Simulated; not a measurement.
The calculation used DFT PBE, scalar-relativistic, plane waves, PAW. Settings: cutoff 420 eV, Γ-centred meshes spaced at most about 0.3 Å⁻¹, and about 0.25 Å⁻¹ or finer for metals (2π included), Gaussian smearing. No spin polarisation.

All energies are static (0 K, no zero-point motion).

Two forms of Nb2PdSe4 were relaxed alike.

A.

```yaml
crystal:
  lattice:
    - [6.14680, 0.00000, 0.00000]
    - [0.00000, 3.57485, 0.00000]
    - [-0.05511, 0.00000, 6.54727]
  atoms:
    - { symbol: Nb, position: [0.00000, 0.50000, 0.50000] }
    - { symbol: Nb, position: [0.50000, 0.00000, 0.50000] }
    - { symbol: Pd, position: [0.50000, 0.00000, 0.00000] }
    - { symbol: Se, position: [0.16055, 0.00000, 0.75244] }
    - { symbol: Se, position: [0.67459, 0.50000, 0.75119] }
    - { symbol: Se, position: [0.32541, 0.50000, 0.24881] }
    - { symbol: Se, position: [0.83945, 0.00000, 0.24756] }
```

B.

```yaml
crystal:
  lattice:
    - [3.55226, 0.00000, 0.00000]
    - [-1.77613, 3.07635, 0.00000]
    - [0.00000, 0.00000, 13.64713]
  atoms:
    - { symbol: Nb, position: [0.00000, 0.00000, 0.24288] }
    - { symbol: Nb, position: [0.00000, 0.00000, 0.75712] }
    - { symbol: Pd, position: [0.00000, 0.00000, 0.00000] }
    - { symbol: Se, position: [0.33333, 0.66667, 0.12516] }
    - { symbol: Se, position: [0.33333, 0.66667, 0.36434] }
    - { symbol: Se, position: [0.66667, 0.33333, 0.63567] }
    - { symbol: Se, position: [0.66667, 0.33333, 0.87484] }
```

Task: Which would you expect to be lower, and how large is the difference?

Result: B is lower, by 35 meV/atom. A has space group P2/m (No. 10), 20.6 Å³/atom and no gap on its mesh; B has space group P-3m1 (No. 164), 21.3 Å³/atom and no gap. In A, around Nb on its first site lie 6 Se at 2.60–2.62 Å; around Pd lie 6 Se at 2.63–2.65 Å and 2 Nb at 3.27 Å; Se on its first site has 3 Nb at 2.62–2.67 Å and 1 Pd at 2.63 Å; 2 more sites not described. In B, around Nb lie 6 Se at 2.61–2.64 Å and 1 Pd at 3.31 Å; Pd is surrounded by 6 Se at 2.67 Å and 2 Nb at 3.31 Å; Se on its first site is surrounded by 3 Nb at 2.61 Å and 3 Pd at 2.67 Å; 1 more site not described. Both come from invented guesses. The lowest form computed isn't among them: it has space group Pmma (No. 51), 20.2 Å³/atom and lies 47 meV/atom below the best shown.

No dispersion correction is applied, so the spacing and binding between layers, chains or molecules are poorly described (P-3m1), and this can change margins and order among such cells. Cells relaxed within their symmetry can be saddle points. Some candidate types were left out of the draw beforehand, so a known form may be missing.
